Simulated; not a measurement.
# The perfect armchair BP nanoribbon (N = 5, H edges), part 2 of 3

Aim: is the armchair BP nanoribbon (N = 5, H edges) a metal or a semiconductor?

DFT PBE, plane waves, PAW; relaxation of a wire's period (the session's first sound run).

So far, band gap (eV): step 3 (bands of the perfect wire) 1.06.

## Step 4: Strain along the wire, period over the relaxed period 0.96, k-mesh 1×1×12

This step: DFT PBE, plane waves, PAW; relaxation at a fixed period.

The period is set to 0.96 times the relaxed one and the atoms relax within it: strain changes bond lengths and angles, which shifts the bands against each other. Against the first PBE run of this kind, the mesh along the wire has 12 points against 15.

The cell differs from the one that the last finished run ended in (c 5.597 → 5.373 Å).

The input, input.yaml:

```yaml
crystal:
  lattice:
    - [15.833, 0.0, 0.0]
    - [0.0, 7.0, 0.0]
    - [0.0, 0.0, 5.3726523777]
  atoms:
    - { symbol: B, position: [0.296889766, 0.5, 0.000946273] }
    - { symbol: B, position: [0.500014499, 0.5, 0.001989959] }
    - { symbol: B, position: [0.703139231, 0.5, 0.000946273] }
    - { symbol: P, position: [0.3012834, 0.5, 0.325225266] }
    - { symbol: P, position: [0.500014499, 0.5, 0.334960637] }
    - { symbol: P, position: [0.698745597, 0.5, 0.325225266] }
    - { symbol: H, position: [0.224366003, 0.5, 0.452128669] }
    - { symbol: H, position: [0.775662994, 0.5, 0.452128669] }
    - { symbol: B, position: [0.398906458, 0.5, 0.504086117] }
    - { symbol: B, position: [0.60112254, 0.5, 0.504086117] }
    - { symbol: P, position: [0.39823225, 0.5, 0.837039832] }
    - { symbol: P, position: [0.601796747, 0.5, 0.837039832] }
    - { symbol: H, position: [0.230475314, 0.5, 0.899374529] }
    - { symbol: H, position: [0.769553683, 0.5, 0.899374529] }
kpoints:
  mp_grid: { grid: [1, 1, 12] }
  band_path: { path: ["Γ", Z], npoints: 90 }
scf:
  occupations: { method: fermi_dirac, width: 0.05 }
hamiltonian:
  xc: pbe
relax:
  max_steps: 40
  f_tol: 0.02
output:
  stress: true
```

Launch:

```console
$ dft run input.yaml --threads 4 --pin off --max-ram 16384MiB --backend cpu --events-out ev --progress --plain --runs-dir out
```

Numbers of over 12 decimals in the logs are rounded to 6 here.

What it wrote:

```text
Warning: output.stress: scf.convergence.dr2_threshold = 1e-7 eV (the SCF's general default) is looser than the 1.4e-9 eV advised for a printed stress (1e-10 eV for each atom of the cell: 14). What an SCF threshold leaves in a stress goes as its square root, and in the free energy as the threshold itself, and one threshold admits the most on a small cell: [figures from the program's tests cut] Every solve of this run  [...]
[...]
Crystal: 14 atoms, lattice volume = 595.456 Å³
Basis set: ecut = 420 eV, 11607 PW (Γ), exchange–correlation on 216×96×72 points (8 copies of the dense FFT grid, shifted against one another)
Bands: 36, of which v1, the nominal top of the filled ones, is band 22 counted from 1 (21 counted from 0)
Symmetry: 4 space group operations
[...]
k-points: 7 of 12 (time reversal used)
[...]
SCF iter   1: F=—  HF=-4620.641985 eV  |F-HF|=—  |Δ(HF+E_count)|=         —  Δρ=1.68e-3  dr2=4.83e-2  ethr=1.77e-3  ⟨swp⟩=9.0  Hψ=1656  notcnv=0  defer=16
[...]
SCF iter   6: F=-4620.652314 eV  HF=-4620.652311 eV  |F-HF|=2.94e-6  |Δ(HF+E_count)|=   1.17e-5  Δρ=1.53e-5  dr2=2.26e-6  ethr=2.27e-8  ⟨swp⟩=5.1  Hψ=822  notcnv=0
SCF 1 converged in 6 iterations: F = -4620.652314 eV  dr2 = 2.26e-6
[...]
relax step   1: F+E_penalty+E_count = -4620.65231390 eV  Δ(F+E_penalty+E_count) = +0.000e0 eV  max|allowed force component| = 1.024e0 eV/Å  Δτ_max = 0.0000 Å  (6 SCF iters, dr2 threshold 1.00e-5 eV, accepted)
[...]
SCF iter   5: F=-4620.767385 eV  HF=-4620.767392 eV  |F-HF|=7.28e-6  |Δ(HF+E_count)|=   3.57e-5  Δρ=3.89e-5  dr2=1.61e-5  ethr=1.49e-7  ⟨swp⟩=4.3  Hψ=958  notcnv=0
SCF 2 converged in 5 iterations: F = -4620.767385 eV  dr2 = 1.61e-5
[...]
relax step   2: F+E_penalty+E_count = -4620.76738478 eV  Δ(F+E_penalty+E_count) = -1.151e-1 eV  max|allowed force component| = 5.091e-1 eV/Å  Δτ_max = 0.0551 Å  (5 SCF iters, dr2 threshold 6.56e-5 eV, accepted)
SCF iter   1: F=—  HF=-4620.817695 eV  |F-HF|=—  |Δ(HF+E_count)|=         —  Δρ=3.33e-3  dr2=5.33e-2  ethr=1.34e-3  ⟨swp⟩=5.0  Hψ=732  notcnv=0  defer=39
[...]
SCF iter   5: F=-4620.805227 eV  HF=-4620.805228 eV  |F-HF|=1.08e-6  |Δ(HF+E_count)|=   3.24e-5  Δρ=4.15e-5  dr2=1.11e-5  ethr=3.68e-8  ⟨swp⟩=4.9  Hψ=1043  notcnv=0
SCF 3 converged in 5 iterations: F = -4620.805227 eV  dr2 = 1.11e-5
relax step   3: F+E_penalty+E_count = -4620.80522725 eV  Δ(F+E_penalty+E_count) = -3.784e-2 eV  max|allowed force component| = 4.983e-2 eV/Å  Δτ_max = 0.0530 Å  (5 SCF iters, dr2 threshold 1.62e-5 eV, accepted)
SCF iter   1: F=—  HF=-4620.805456 eV  |F-HF|=—  |Δ(HF+E_count)|=         —  Δρ=1.54e-4  dr2=1.08e-4  ethr=1.42e-6  ⟨swp⟩=2.0  Hψ=571  notcnv=0  defer=39
[...]
SCF iter   5: F=-4620.805475 eV  HF=-4620.805475 eV  |F-HF|=7.09e-10  |Δ(HF+E_count)|=   6.54e-8  Δρ=1.52e-6  dr2=1.73e-8  ethr=2.27e-10  ⟨swp⟩=5.1  Hψ=829  notcnv=0
SCF 4 converged in 5 iterations: F = -4620.805475 eV  dr2 = 1.73e-8
relax step   4: F+E_penalty+E_count = -4620.80547483 eV  Δ(F+E_penalty+E_count) = -2.476e-4 eV  max|allowed force component| = 1.034e-2 eV/Å  Δτ_max = 0.0014 Å  (5 SCF iters, accepted)
[...]
the band table was solved once a step of the walk had ended and its energy, with any forces and stress, was formed, with the checks that follow a solve (1899 applications of the Hamiltonian). They found nothing against the state; the energy, forces and stress were not computed again (output.eigenvalues in the input reference)
[...]
SCF converged after 5 iterations
Free energy (F): -4620.805475 eV
[...]
Internal energy: -4620.805471 eV  (E = F + TS)
E sigma→0 (E₀):  -4620.805473 eV
Entropy (-TS):   -0.000004 eV (-0.000 meV/atom)
Fermi energy:    -1.410689 eV
[...]
--- Forces (eV/Å), atoms counted from 1 ---
  atom   1  B     -0.01034185     0.00000000    -0.00320208
  atom   2  B      0.00000000     0.00000000    -0.00180351
  atom   3  B      0.01034185    -0.00000000    -0.00320208
  atom   4  P     -0.00448938     0.00000000     0.00495029
  atom   5  P      0.00000000    -0.00000000     0.00106007
  atom   6  P      0.00448938    -0.00000000     0.00495029
  atom   7  H      0.00650383    -0.00000000    -0.00349172
  atom   8  H     -0.00650383     0.00000000    -0.00349172
  atom   9  B      0.00071662    -0.00000000    -0.00248829
  atom  10  B     -0.00071662     0.00000000    -0.00248829
  atom  11  P      0.00146269    -0.00000000     0.00254224
  atom  12  P     -0.00146269     0.00000000     0.00254224
  atom  13  H      0.00932075    -0.00000000     0.00205230
  atom  14  H     -0.00932075     0.00000000     0.00205230
  max |Σ_I F_I| component: 1.80e-5 eV/Å
--- Stress (GPa, compression-positive) ---
       -0.011619      -0.000000       0.000000
       -0.000000       0.277814       0.000000
        0.000000       0.000000       3.145960
  P = ⅓ Tr σ = 1.1374 GPa (11.374 kbar)
--- Band table (eV; the first three rows and the last of 7) ---
  k-point 0: bands = [... 18 lower, -3.9615, -3.3636, -2.4217, -1.9606, -0.8581, -0.4684, 0.6840, 1.0580, ... 10 higher]
  k-point 1: bands = [... 18 lower, -3.9962, -3.3509, -2.6030, -2.0999, -0.7388, -0.2591, 0.6175, 1.0764, ... 10 higher]
  k-point 2: bands = [... 18 lower, -4.1299, -3.3184, -3.0003, -2.4112, -0.4795, 0.2034, 0.4659, 1.1312, ... 10 higher]
  k-point 6: bands = [... 18 lower, -4.6558, -3.9679, -3.7326, -3.1271, -0.2134, 0.6611, 1.1706, 1.4613, ... 10 higher]
--- Relaxed structure (4 steps of the walk, 4 accepted, 0 SCFs on fresh bases) ---
  F+E_penalty+E_count = -4620.80547483 eV   max|allowed force component| = 1.034e-2 eV/Å
  atoms:
    - { symbol: B, position: [0.293175, 0.500000, -0.00427436] }
    - { symbol: B, position: [0.500014, 0.500000, -0.000538121] }
    - { symbol: B, position: [0.706854, 0.500000, -0.00427436] }
    - { symbol: P, position: [0.297657, 0.500000, 0.329230] }
    - { symbol: P, position: [0.500014, 0.500000, 0.337854] }
    - { symbol: P, position: [0.702372, 0.500000, 0.329230] }
    - { symbol: H, position: [0.222920, 0.500000, 0.471370] }
    - { symbol: H, position: [0.777109, 0.500000, 0.471370] }
    - { symbol: B, position: [0.397622, 0.500000, 0.500980] }
    - { symbol: B, position: [0.602407, 0.500000, 0.500980] }
    - { symbol: P, position: [0.396974, 0.500000, 0.840045] }
    - { symbol: P, position: [0.603055, 0.500000, 0.840045] }
    - { symbol: H, position: [0.228571, 0.500000, 0.881266] }
    - { symbol: H, position: [0.771458, 0.500000, 0.881266] }
```

The job ended after 40 s (4 threads of Arm Neoverse V1, shared host; peak memory 1.5 GiB; 2.6 min of CPU time).

The steps of the relaxation:

```
step  energy less that of the first step (eV)  largest force component (eV/Å)
   1                                   0.0000                          1.0244
   2                                  -0.1151                          0.5091
   3                                  -0.1529                          0.0498
   4                                  -0.1532                          0.0103
```

Forces are held to the 4 operations that the run works with; a distortion that breaks them can't arise in this run.

The atoms that moved most (Å):

```
atom      dx     dy      dz  length
  H8   0.023  0.000   0.103   0.106
  H7  -0.023  0.000   0.103   0.106
 H14   0.030  0.000  -0.097   0.102
 H13  -0.030  0.000  -0.097   0.102
  B3   0.059  0.000  -0.028   0.065
  B1  -0.059  0.000  -0.028   0.065
  P6   0.057  0.000   0.022   0.061
  P4  -0.057  0.000   0.022   0.061
```

Final coordinates:

```xyz
14
Lattice="15.8330 0.0000 0.0000 0.0000 7.0000 0.0000 0.0000 0.0000 5.3727" Properties=species:S:1:pos:R:3
B     4.6418    3.5000   -0.0230
B     7.9167    3.5000   -0.0029
B    11.1916    3.5000   -0.0230
P     4.7128    3.5000    1.7688
P     7.9167    3.5000    1.8152
P    11.1207    3.5000    1.7688
H     3.5295    3.5000    2.5325
H    12.3040    3.5000    2.5325
B     6.2956    3.5000    2.6916
B     9.5379    3.5000    2.6916
P     6.2853    3.5000    4.5133
P     9.5482    3.5000    4.5133
H     3.6190    3.5000    4.7347
H    12.2145    3.5000    4.7347
```

This step gave:

```yaml
band_gap: 1.102 eV
```

Electronic bands along the path, in eV, zero at the Fermi level:

```
  point  band 19  band 20  band 21  band 22  band 23  band 24  band 25  band 26
      Γ    -2.55    -1.95    -1.01    -0.55     0.55     0.94     2.09     2.47
halfway    -3.00    -2.07    -1.83    -1.37     1.23     1.60     2.26     2.63
      Z    -3.25    -2.56    -2.32    -1.72     1.20     2.07     2.58     2.87
```

The gap is 1.10 eV, against 1.06 eV under PBE at the relaxed period.

## Step 5: At a strained period, period over the relaxed period 0.98, k-mesh 1×1×11

The period is set to 0.98 times the relaxed one and the atoms relax within it: strain changes bond lengths and angles, which shifts the bands against each other. Against the first PBE run of this kind, the mesh along the wire has 11 points against 15.

The cell differs from the one that the last finished run ended in (c 5.373 → 5.485 Å).

Edit input.yaml of step 4 so:

```diff
@@ -4,3 +4,3 @@
     - [0.0, 7.0, 0.0]
-    - [0.0, 0.0, 5.3726523777]
+    - [0.0, 0.0, 5.4845826355]
   atoms:
@@ -21,3 +21,3 @@
 kpoints:
-  mp_grid: { grid: [1, 1, 12] }
+  mp_grid: { grid: [1, 1, 11] }
   band_path: { path: ["Γ", Z], npoints: 90 }
```

What it wrote:

```text
[...]
Crystal: 14 atoms, lattice volume = 607.862 Å³
Basis set: ecut = 420 eV, 11849 PW (Γ), exchange–correlation on 216×96×80 points (8 copies of the dense FFT grid, shifted against one another)
Bands: 36, of which v1, the nominal top of the filled ones, is band 22 counted from 1 (21 counted from 0)
Symmetry: 4 space group operations
[...]
- { symbol: P, position: [0.700497, 0.5, 0.327178] }
    - { symbol: H, position: [0.223698, 0.5, 0.461838] }
    - { symbol: H, position: [0.776331, 0.5, 0.461838] }
    - { symbol: B, position: [0.398334, 0.5, 0.502679] }
    - { symbol: B, position: [0.601695, 0.5, 0.502679] }
    - { symbol: P, position: [0.397680, 0.5, 0.838417] }
    - { symbol: P, position: [0.602349, 0.5, 0.838417] }
    - { symbol: H, position: [0.229563, 0.5, 0.890234] }
    - { symbol: H, position: [0.770466, 0.5, 0.890234] }
[key lines of the parts left out:]
SCF converged after 4 iterations
Free energy (F): -4620.984707 eV
Fermi energy:    -1.500391 eV
P = ⅓ Tr σ = 0.5973 GPa (5.973 kbar)
```

The job ended after 40 s (4 threads; peak memory 1.5 GiB).

The steps of the relaxation:

```
step  energy less that of the first step (eV)  largest force component (eV/Å)
   1                                   0.0000                          0.4437
   2                                  -0.0269                          0.2232
   3                                  -0.0351                          0.0197
   4                                  -0.0351                          0.0200
```

Forces are held to the 4 operations that the run works with; a distortion that breaks them can't arise in this run.

The atoms that moved most (Å):

```
atom      dx     dy      dz  length
  H8   0.011  0.000   0.053   0.054
  H7  -0.011  0.000   0.053   0.054
 H14   0.014  0.000  -0.050   0.052
 H13  -0.014  0.000  -0.050   0.052
  B3   0.028  0.000  -0.014   0.032
  B1  -0.028  0.000  -0.014   0.032
  P6   0.028  0.000   0.011   0.030
  P4  -0.028  0.000   0.011   0.030
```

The relaxed structure:

```xyz
14
Lattice="15.8330 0.0000 0.0000 0.0000 7.0000 0.0000 0.0000 0.0000 5.4846" Properties=species:S:1:pos:R:3
B     4.6725    3.5000   -0.0091
B     7.9167    3.5000    0.0051
B    11.1610    3.5000   -0.0091
P     4.7425    3.5000    1.7944
P     7.9167    3.5000    1.8443
P    11.0910    3.5000    1.7944
H     3.5418    3.5000    2.5330
H    12.2916    3.5000    2.5330
B     6.3068    3.5000    2.7570
B     9.5266    3.5000    2.7570
P     6.2965    3.5000    4.5984
P     9.5370    3.5000    4.5984
H     3.6347    3.5000    4.8826
H    12.1988    3.5000    4.8826
```

The electronic bands at the labelled points (eV, zero at the Fermi level):

```
  point  band 19  band 20  band 21  band 22  band 23  band 24  band 25  band 26
      Γ    -2.63    -1.86    -1.09    -0.54     0.54     0.92     2.07     2.63
halfway    -3.09    -2.09    -1.75    -1.35     1.26     1.63     2.20     2.75
      Z    -3.20    -2.51    -2.27    -1.65     1.27     2.11     2.65     2.85
```

The gap is 1.08 eV, against 1.06 eV under PBE at the relaxed period.

## Step 6: At a strained period, period over the relaxed period 1.02, k-mesh 1×1×11

The period is set to 1.02 times the relaxed one and the atoms relax within it: strain changes bond lengths and angles, which shifts the bands against each other. Against the first PBE run of this kind, the mesh along the wire has 11 points against 15.

The cell differs from the one that the last finished run ended in (c 5.485 → 5.708 Å).

Edit input.yaml of step 5 so:

```diff
@@ -4,3 +4,3 @@
     - [0.0, 7.0, 0.0]
-    - [0.0, 0.0, 5.4845826355]
+    - [0.0, 0.0, 5.7084431513]
   atoms:
```

What it wrote:

```text
[...]
Crystal: 14 atoms, lattice volume = 632.672 Å³
Basis set: ecut = 420 eV, 12369 PW (Γ), exchange–correlation on 216×96×80 points (8 copies of the dense FFT grid, shifted against one another)
Bands: 36, of which v1, the nominal top of the filled ones, is band 22 counted from 1 (21 counted from 0)
Symmetry: 4 space group operations
[...]
- { symbol: H, position: [0.224929, 0.500000, 0.442509] }
    - { symbol: H, position: [0.775100, 0.500000, 0.442509] }
    - { symbol: B, position: [0.399374, 0.500000, 0.505177] }
    - { symbol: B, position: [0.600655, 0.500000, 0.505177] }
    - { symbol: P, position: [0.398693, 0.500000, 0.835856] }
    - { symbol: P, position: [0.601336, 0.500000, 0.835856] }
    - { symbol: H, position: [0.231246, 0.500000, 0.908651] }
    - { symbol: H, position: [0.768782, 0.500000, 0.908651] }
[key lines of the parts left out:]
SCF converged after 2 iterations
Free energy (F): -4620.988364 eV
Fermi energy:    -1.665963 eV
P = ⅓ Tr σ = -0.3790 GPa (-3.790 kbar)
```

Elapsed: 39 s, on 4 threads; peak memory 1.5 GiB.

Relaxation path:

```
step  energy less that of the first step (eV)  largest force component (eV/Å)
   1                                   0.0000                          0.3248
   2                                  -0.0234                          0.1645
   3                                  -0.0296                          0.0093
   4                                  -0.0296                          0.0092
```

The run keeps the 4 symmetry operations that it works with, so distortions that break them were not tested.

The atoms that moved most (Å):

```
atom      dx     dy      dz  length
  H7   0.009  0.000  -0.055   0.056
  H8  -0.009  0.000  -0.055   0.056
 H13   0.012  0.000   0.053   0.054
 H14  -0.012  0.000   0.053   0.054
  B1   0.027  0.000   0.014   0.031
  B3  -0.027  0.000   0.014   0.031
  P4   0.026  0.000  -0.011   0.028
  P6  -0.026  0.000  -0.011   0.028
```

Final coordinates:

```cif
data_structure
_symmetry_space_group_name_H-M 'P 1'
_symmetry_Int_Tables_number 1
_cell_length_a 15.8330
_cell_length_b 7.0000
_cell_length_c 5.7084
_cell_angle_alpha 90.000
_cell_angle_beta 90.000
_cell_angle_gamma 90.000
_cell_volume 632.67
loop_
_atom_site_label
_atom_site_type_symbol
_atom_site_fract_x
_atom_site_fract_y
_atom_site_fract_z
_atom_site_occupancy
B1 B 0.29860 0.50000 0.00349 1
B2 B 0.50001 0.50000 0.00272 1
B3 B 0.70143 0.50000 0.00349 1
P4 P 0.30293 0.50000 0.32328 1
P5 P 0.50001 0.50000 0.33392 1
P6 P 0.69710 0.50000 0.32328 1
H7 H 0.22493 0.50000 0.44251 1
H8 H 0.77510 0.50000 0.44251 1
B9 B 0.39937 0.50000 0.50518 1
B10 B 0.60065 0.50000 0.50518 1
P11 P 0.39869 0.50000 0.83586 1
P12 P 0.60134 0.50000 0.83586 1
H13 H 0.23125 0.50000 0.90865 1
H14 H 0.76878 0.50000 0.90865 1
```

The gap is 1.06 eV, against 1.06 eV under PBE at the relaxed period.

[end of part 2 of 3]

[Logs are printed without paths, hosts, clocks, repeated set-up lines and the standing remarks that a program may print on its own settings, such as how far it seeks lower states.]

[Hosts, paths, dates, database ids (printed as entryN), source tags and the programs' standing remarks are cut or masked in the printed files.]
